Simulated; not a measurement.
All numbers below come from an electronic-structure code, DFT PBE, scalar-relativistic, plane waves, PAW. All cells share a 420 eV cutoff and Γ-centred k meshes spaced at most about 0.3 Å⁻¹ (about 0.25 or finer for metals, 2π included). No spin polarisation.

Each guess is relaxed in cell and atoms at zero pressure, on a coarse mesh first where it starts far from rest and then on a converged one. The steps can't lower the symmetry of the start, but it can rise. Energies are static (0 K, no zero-point motion).

Two unrelaxed guesses for Zr3SeS2:

A.

```xyz
6
Lattice="4.4105 0.0000 0.0000 -2.2052 3.8196 0.0000 0.0000 0.0000 7.1894" Properties=species:S:1:pos:R:3 pbc="T T T"
Zr    0.0000    0.0000    3.4199
Zr    0.0000    0.0000    0.3360
Zr    0.0000    2.5464    6.8095
Se    0.0000    2.5464    3.8730
S     2.2053    1.2732    5.2496
S     2.2053    1.2732    1.8803
```

B.

```xyz
6
Lattice="5.8163 0.0000 0.0000 -2.9081 5.0370 0.0000 0.0000 0.0000 4.4676" Properties=species:S:1:pos:R:3 pbc="T T T"
Zr    2.9081    0.0000    2.2338
Zr    1.4541    2.5185    2.2338
Zr   -1.4541    2.5185    2.2338
Se    0.0000    0.0000    0.0000
S     2.9082    1.6790    0.0000
S     0.0000    3.3581    0.0000
```

**Question.** Which guess leads to the lower structure, and by how much?

**Answer.** A ends lower, by 0.50 eV/atom. A: P3m1 at 20.2 Å³/atom → P-6m2 at 18.6 Å³/atom; B: P6/mmm at 21.8 Å³/atom → P6/mmm at 21.1 Å³/atom. Counting S or Se atoms around Zr (for each partner element, those within 1.25 times its shortest distance or 1.15 times the sum of covalent radii, where it is the nearest in units of that sum or under 1.3; a plus sign parts groups by distance over the sum of covalent radii), the end of A has Zr 6 and the end of B has Zr 4+4. End of A. Conventional cell: a = 3.513 Å, c = 10.459 Å. Around Zr on a site of symmetry 3m lie 3 S at 2.65 Å and 3 Se at 2.75 Å; Se is surrounded by 6 Zr at 2.75 Å; S is surrounded by 6 Zr at 2.62–2.65 Å; 1 more site not described. End of B. Conventional cell: a = 6.363 Å, c = 3.602 Å. Zr has 4 S at 2.57 Å, 4 Zr at 3.18 Å, 2 Zr at 3.60 Å and 4 Se at 3.66 Å; Se is surrounded by 2 Se at 3.60 Å, 12 Zr at 3.66 Å and 6 S at 3.67 Å; S has 6 Zr at 2.57 Å, 5 S at 3.60–3.67 Å and 3 Se at 3.67 Å.

Cells without such a test can be saddle points. Shaken at random and relaxed again, the end of A came back.
